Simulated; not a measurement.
## Ti: energy above lowest point and pressure as volume per atom varies

Results calculated with a development build, not measured. Equation of state of a cubic crystal from periodic Kohn-Sham density functional theory without spin; pressure corrected for the finite basis.

Cell of the first row (space group Fm-3m, No. 225):
```
cell vectors (Å)
   0.0000     2.0288     2.0288
   2.0288     0.0000     2.0288
   2.0288     2.0288     0.0000
atoms (fractions of the cell vectors)
Ti  0.00000  0.00000  0.00000
```

Settings of every row: formula Ti; structure type fcc; functional PBE; spin treatment none; k mesh 23x23x23; occupation method fermi-dirac; occupation width 0.061225619 eV; wave cutoff 700 eV; datasets soft-1 PAW; density cutoff ratio 4.

Limits: a cubic model structure, not a phase known at ambient conditions; the SCF threshold is loose for a stress in some rows.

```
row  volume per atom (Å³)  energy above lowest point (meV/atom)  pressure (GPa)
  1                16.701                                  9.75           4.668
  2                17.048                                     ?               ?
  3                17.396                                     0          -0.037
  4                17.744                                  2.34          -2.092
  5                18.092                                  8.96          -3.972
  6                 18.44                                 19.48           -5.69
```

Question: what energy above lowest point and pressure should row 2 give?

Worked fit of energy above lowest point. Take u = (V_r/V)^(2/3) − 1 with V_r = 17.744 Å³ an atom, which is twice the finite (Eulerian) strain; such expansions in the strain, on which the Birch-Murnaghan equation of state is built, carry the rest volume and the bulk modulus. The shown rows have u = 0.04121, 0.01329, 0, -0.01286, -0.02532. Least squares give energy above lowest point = 2.354 − 350.19 × u + 12856.6 × u² meV/atom; a straight line predicts inner rows, each left out in turn, worse (root mean square 6.9 against 0.041 meV/atom). The rows lie off it by -0.01, 0.03, -0.01, -0.02, 0.02. Its lowest point lies at u = 0.0136, or V = 17.39 Å³ an atom, and the curvature there gives the bulk modulus at fixed shape and fractions, B = (4/9)(1 + u)² E″(u)/V = 108 GPa. The withheld row has u = 0.02704, so the fit gives 2.354 − 350.19 × (0.02704) + 12856.6 × (0.02704)² = 2.29 meV/atom.

The calculation gave 2.32 meV/atom. The fit lies 0.03 meV/atom (1.3 % of the value, 0.15 % of the column's range) below it; its largest miss of a shown row is 0.03 meV/atom.

Worked fit of pressure. Take u = (V_r/V)^(2/3) − 1 with V_r = 17.744 Å³ an atom, which is twice the finite (Eulerian) strain; such expansions in the strain, on which the Birch-Murnaghan equation of state is built, carry the rest volume and the bulk modulus. The shown rows have u = 0.04121, 0.01329, 0, -0.01286, -0.02532. Least squares give pressure = −2.0931 + 150.416 × u + 330.98 × u² GPa; a straight line predicts inner rows, each left out in turn, worse (root mean square 0.18 against 0.002 GPa). The rows lie off it by 0.000, -0.001, 0.001, 0.001, -0.001. The pressure vanishes at u = 0.0135, or V = 17.39 Å³ an atom, and there the bulk modulus at fixed shape and fractions is B = −V dP/dV = (2/3)(1 + u) dP/du = 108 GPa. The withheld row has u = 0.02704, so the fit gives −2.0931 + 150.416 × (0.02704) + 330.98 × (0.02704)² = 2.216 GPa.

The calculation gave 2.211 GPa. The fit lies 0.005 GPa (0.048 % of the column's range) above it; its largest miss of a shown row is 0.001 GPa.
